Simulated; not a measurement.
Theory: DFT PBE, scalar-relativistic, plane waves, PAW. Settings: cutoff 420 eV, Γ-centred meshes spaced at most about 0.3 Å⁻¹, and about 0.25 Å⁻¹ or finer for metals (2π included), Gaussian smearing. No spin polarisation.

Temperature and zero-point effects are left out.

Two forms of Li2Ge4N were relaxed alike.

A.

```cif
data_structure
_symmetry_space_group_name_H-M 'P4/mmm'
_symmetry_Int_Tables_number 123
_cell_length_a 3.9297
_cell_length_b 3.9297
_cell_length_c 7.2850
_cell_angle_alpha 90.000
_cell_angle_beta 90.000
_cell_angle_gamma 90.000
_cell_volume 112.50
loop_
_atom_site_label
_atom_site_type_symbol
_atom_site_symmetry_multiplicity
_atom_site_Wyckoff_symbol
_atom_site_fract_x
_atom_site_fract_y
_atom_site_fract_z
_atom_site_occupancy
Li1 Li 2 f 0.00000 0.50000 0.00000 1
Ge1 Ge 2 g 0.00000 0.00000 0.26818 1
Ge2 Ge 2 h 0.50000 0.50000 0.67109 1
N1 N 1 a 0.00000 0.00000 0.00000 1
```

B.

```cif
data_structure
_symmetry_space_group_name_H-M 'R-3m:H'
_symmetry_Int_Tables_number 166
_cell_length_a 4.2719
_cell_length_b 4.2719
_cell_length_c 22.9753
_cell_angle_alpha 90.000
_cell_angle_beta 90.000
_cell_angle_gamma 120.000
_cell_volume 363.11
loop_
_atom_site_label
_atom_site_type_symbol
_atom_site_symmetry_multiplicity
_atom_site_Wyckoff_symbol
_atom_site_fract_x
_atom_site_fract_y
_atom_site_fract_z
_atom_site_occupancy
Li1 Li 6 c 0.00000 0.00000 0.31422 1
Ge1 Ge 6 c 0.66667 0.33333 0.24944 1
Ge2 Ge 6 c 0.33333 0.66667 0.11256 1
N1 N 3 a 0.00000 0.00000 0.00000 1
```

Question: Which form is favoured at zero pressure, and by what margin per atom?

Answer: A is lower, by 110 meV/atom. A has space group P4/mmm (No. 123), 16.1 Å³/atom and no gap on its mesh; B has space group R-3m (No. 166), 17.3 Å³/atom and no gap. Counting Ge or Li atoms around N (for each partner element, those within 1.25 times its shortest distance or 1.15 times the sum of covalent radii, where it is the nearest in units of that sum or under 1.3; a plus sign parts groups by distance over the sum of covalent radii), A has N 6 and B has N 2+6. A holds Ge–Ge pairs (shortest 2.49 Å); B holds Ge–Ge nets (shortest 2.49 Å). The denser one is the lower, and pressure would at first widen the difference. Both come from invented guesses.

Cells relaxed within their symmetry can be saddle points.
